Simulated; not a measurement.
All numbers below come from DFT PBE, scalar-relativistic, plane waves, PAW. All cells share a 420 eV cutoff and Γ-centred k meshes spaced at most about 0.3 Å⁻¹ (about 0.25 or finer for metals, 2π included). No spin polarisation.

All energies are static (0 K, no zero-point motion).

Question: Which of these relaxed structures of Hg₃BiO₃ is the lowest in energy?
A.

```cif
data_structure
_symmetry_space_group_name_H-M 'P4mm'
_symmetry_Int_Tables_number 99
_cell_length_a 4.2274
_cell_length_b 4.2274
_cell_length_c 8.0779
_cell_angle_alpha 90.000
_cell_angle_beta 90.000
_cell_angle_gamma 90.000
_cell_volume 144.36
loop_
_atom_site_label
_atom_site_type_symbol
_atom_site_symmetry_multiplicity
_atom_site_Wyckoff_symbol
_atom_site_fract_x
_atom_site_fract_y
_atom_site_fract_z
_atom_site_occupancy
Hg1 Hg 2 c 0.50000 0.00000 0.13009 1
Hg2 Hg 1 a 0.00000 0.00000 0.40846 1
Bi1 Bi 1 b 0.50000 0.50000 0.66815 1
O1 O 2 c 0.50000 0.00000 0.55220 1
O2 O 1 b 0.50000 0.50000 0.95693 1
```

B.

```cif
data_structure
_symmetry_space_group_name_H-M 'Pm-3m'
_symmetry_Int_Tables_number 221
_cell_length_a 5.0506
_cell_length_b 5.0506
_cell_length_c 5.0506
_cell_angle_alpha 90.000
_cell_angle_beta 90.000
_cell_angle_gamma 90.000
_cell_volume 128.83
loop_
_atom_site_label
_atom_site_type_symbol
_atom_site_symmetry_multiplicity
_atom_site_Wyckoff_symbol
_atom_site_fract_x
_atom_site_fract_y
_atom_site_fract_z
_atom_site_occupancy
Hg1 Hg 3 c 0.00000 0.50000 0.50000 1
Bi1 Bi 1 a 0.00000 0.00000 0.00000 1
O1 O 3 d 0.50000 0.00000 0.00000 1
```

C.

```cif
data_structure
_symmetry_space_group_name_H-M 'P-62m'
_symmetry_Int_Tables_number 189
_cell_length_a 6.6389
_cell_length_b 6.6389
_cell_length_c 6.2373
_cell_angle_alpha 90.000
_cell_angle_beta 90.000
_cell_angle_gamma 120.000
_cell_volume 238.08
loop_
_atom_site_label
_atom_site_type_symbol
_atom_site_symmetry_multiplicity
_atom_site_Wyckoff_symbol
_atom_site_fract_x
_atom_site_fract_y
_atom_site_fract_z
_atom_site_occupancy
Hg1 Hg 2 d 0.33333 0.66667 0.50000 1
Hg2 Hg 1 a 0.00000 0.00000 0.00000 1
Bi1 Bi 1 b 0.00000 0.00000 0.50000 1
O1 O 3 g 0.33626 0.00000 0.50000 1
```

Answer: A. The next of these, C, lies 189 meV/atom higher. Forms: A P4mm; C P-62m; B Pm-3m. Counting O atoms around Bi and Hg (those within 1.25 times the shortest such distance or 1.15 times the sum of covalent radii; the shortest distance is added where it is long for a bond; a slash parts the counts of unlike sites): A has Hg 2 from 2.5 Å/4 from 2.4 Å, Bi 5; C has Hg 3/6 from 3.8 Å, Bi 3; B has Hg 4 from 2.5 Å, Bi 6 from 2.5 Å. All come from invented guesses.

For metals, differences of a few meV/atom aren't resolved. These runs have no spin–orbit coupling, which can matter for Bi and Hg. In P4mm, P-62m, Pm-3m an odd number of electrons in the primitive cell allows no gap without spin; a larger cell or a magnetic state could open one. Cells relaxed within their symmetry can be saddle points. Some structure types and database cells were kept out of the candidates from the start, so a known form may be missing.
